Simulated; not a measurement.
# Ge started on a Si site in β-Si3N4, 42 atoms, charge 0

Computed with DFT, PBEsol, PAW, plane waves.

Command:

```sh
dft run in.yaml --threads 8 --pin off --max-ram 118750MiB --runs-dir r --events-out ev --progress --plain --backend cuda --devices 0, --max-vram 170GiB
```

The input less its lattice and atoms:

```yaml
crystal:
  symmetry: { detect: false }
kpoints:
  mp_grid: { grid: [1, 1, 1], shift: [0.25, 0.25, 0.25] }
hamiltonian:
  xc: pbesol
scf:
  occupations: { method: fermi_dirac, width: 0.01 }
relax:
  f_tol: 0.03
  max_steps: 80
  escape_saddle: false
  adjacent_minimum: "off"
output:
  forces: true
  eigenvalues: true
  populations: true
```

Start:

```
Si Ge N
1.0
     7.62472    0.00000    0.00000
    -3.81236    6.60320    0.00000
     0.00000    0.00000    8.73130
Si Ge N
17 1 24
Direct
  0.17850 0.76750 0.07987
  0.17027 0.76909 0.41502
  0.17393 0.76765 0.74987
  0.22981 0.40275 0.08470
  0.23215 0.40304 0.75063
  0.59236 0.82551 0.08802
  0.59065 0.82827 0.41578
  0.59150 0.82683 0.75241
  0.82255 0.23017 0.25130
  0.82965 0.23533 0.58579
  0.82725 0.22879 0.91530
  0.76958 0.60038 0.25410
  0.76710 0.59247 0.58389
  0.76316 0.59009 0.91377
  0.40547 0.17209 0.25006
  0.39885 0.16860 0.58010
  0.40466 0.17595 0.91771
  0.22814 0.40344 0.41908
  0.32925 0.66362 0.08178
  0.33355 0.66985 0.41940
  0.33591 0.66731 0.74944
  0.66713 0.33404 0.25094
  0.66481 0.33427 0.58627
  0.67160 0.33635 0.91526
  0.32704 0.03119 0.08288
  0.33208 0.02901 0.41942
  0.33353 0.02891 0.74644
  0.97087 0.29808 0.08295
  0.97158 0.30068 0.41830
  0.96780 0.29639 0.75212
  0.70254 0.67234 0.08086
  0.69630 0.67389 0.41492
  0.70096 0.67247 0.74702
  0.67184 0.97100 0.24921
  0.66671 0.96713 0.58303
  0.66124 0.96696 0.91612
  0.03021 0.69587 0.25043
  0.02823 0.69547 0.58534
  0.03248 0.69967 0.91750
  0.29972 0.33560 0.24700
  0.30227 0.33248 0.58085
  0.30610 0.32929 0.91692
```

Steps:

```csv
step,energy less the first (eV),largest force component (eV/Å)
start,0.000,3.830
1,-0.858,1.778
2,-1.243,0.145
3,-1.248,0.025
4,-1.248,0.026
```

A structure on the way, about -0.86 eV from the start:

```xyz
42
Lattice="7.6247 0.0000 0.0000 -3.8124 6.6032 0.0000 0.0000 0.0000 8.7313" Properties=species:S:1:pos:R:3 pbc="T T T"
Si   -1.5804    5.0514    0.7020
Si   -1.6324    5.0829    3.6250
Si   -1.6079    5.0570    6.5480
Si    0.2238    2.6597    0.7297
Si    0.2329    2.6695    6.5653
Si    1.3668    5.4517    0.7503
Si    1.3599    5.4803    3.6401
Si    1.3534    5.4594    6.5637
Si    5.3917    1.5280    2.1775
Si    5.4130    1.5517    5.1114
Si    5.4249    1.5239    7.9959
Si    3.5765    3.9511    2.2035
Si    3.5811    3.9181    5.1026
Si    3.5666    3.9002    7.9933
Si    2.4532    1.1332    2.1708
Si    2.4297    1.1190    5.0899
Si    2.4280    1.1477    8.0104
Ge    0.2190    2.6741    3.6515
N    -0.0135    4.3817    0.7194
N    -0.0103    4.4567    3.6463
N     0.0053    4.3973    6.5515
N     3.8129    2.2070    2.1794
N     3.8016    2.2147    5.1094
N     3.8269    2.2134    8.0052
N     2.3997    0.1866    0.7224
N     2.4040    0.2043    3.6549
N     2.4301    0.1799    6.5345
N     6.2702    1.9651    0.7198
N     6.2321    1.9685    3.6436
N     6.2554    1.9651    6.5613
N     2.7810    4.4388    0.7148
N     2.7549    4.4466    3.6251
N     2.7734    4.4384    6.5390
N     1.4074    6.4136    2.1712
N     1.3948    6.4031    5.0978
N     1.3651    6.3973    7.9990
N    -2.4395    4.6102    2.1857
N    -2.4484    4.6050    5.1009
N    -2.4358    4.6125    8.0064
N     1.0451    2.1906    2.1338
N     1.0614    2.1814    5.1167
N     1.0671    2.1628    8.0044
```

End:

```
Si Ge N
1.0
     7.62472    0.00000    0.00000
    -3.81236    6.60320    0.00000
     0.00000    0.00000    8.73130
Si Ge N
17 1 24
Direct
  0.17170 0.76426 0.08332
  0.17162 0.77053 0.41672
  0.17165 0.76426 0.75017
  0.23160 0.40434 0.08085
  0.23174 0.40449 0.75269
  0.59170 0.82580 0.08306
  0.59625 0.83137 0.41672
  0.59183 0.82591 0.75040
  0.82559 0.23371 0.24873
  0.82564 0.23377 0.58464
  0.82561 0.23319 0.91666
  0.76546 0.59374 0.24968
  0.76546 0.59367 0.58367
  0.76592 0.59342 0.91668
  0.40846 0.17153 0.24806
  0.40836 0.17156 0.58532
  0.40648 0.17119 0.91670
  0.23671 0.40748 0.41672
  0.33142 0.66392 0.08326
  0.33730 0.67927 0.41670
  0.33158 0.66404 0.75026
  0.66708 0.33436 0.24902
  0.66703 0.33430 0.58444
  0.66603 0.33353 0.91675
  0.33237 0.02615 0.08260
  0.33007 0.03251 0.41676
  0.33243 0.02621 0.75075
  0.97061 0.30138 0.08277
  0.96266 0.29782 0.41672
  0.97071 0.30148 0.75060
  0.69832 0.67055 0.08302
  0.69597 0.66940 0.41672
  0.69840 0.67060 0.75038
  0.66975 0.97149 0.24856
  0.66963 0.97151 0.58483
  0.66809 0.97027 0.91670
  0.02739 0.70056 0.25011
  0.02736 0.70042 0.58329
  0.02742 0.69827 0.91669
  0.30330 0.32566 0.24134
  0.30360 0.32601 0.59207
  0.29900 0.32582 0.91670
```

Self-consistency was reached.

Time: 2.6 s of wall time on one NVIDIA GB200 with 8 processor threads, on a host shared with other runs; peak host memory 1.6 GiB.

(1) How much energy did the relaxation gain, and which atom moved most?

The one k point has no symmetry partners, which can distort the end along one axis.

Results:

(1) 1.25 eV in 4 steps, from a start with small random displacements; atom 41 (N) moved 0.11 Å, the median atom 0.04 Å (drift of the whole cell removed).
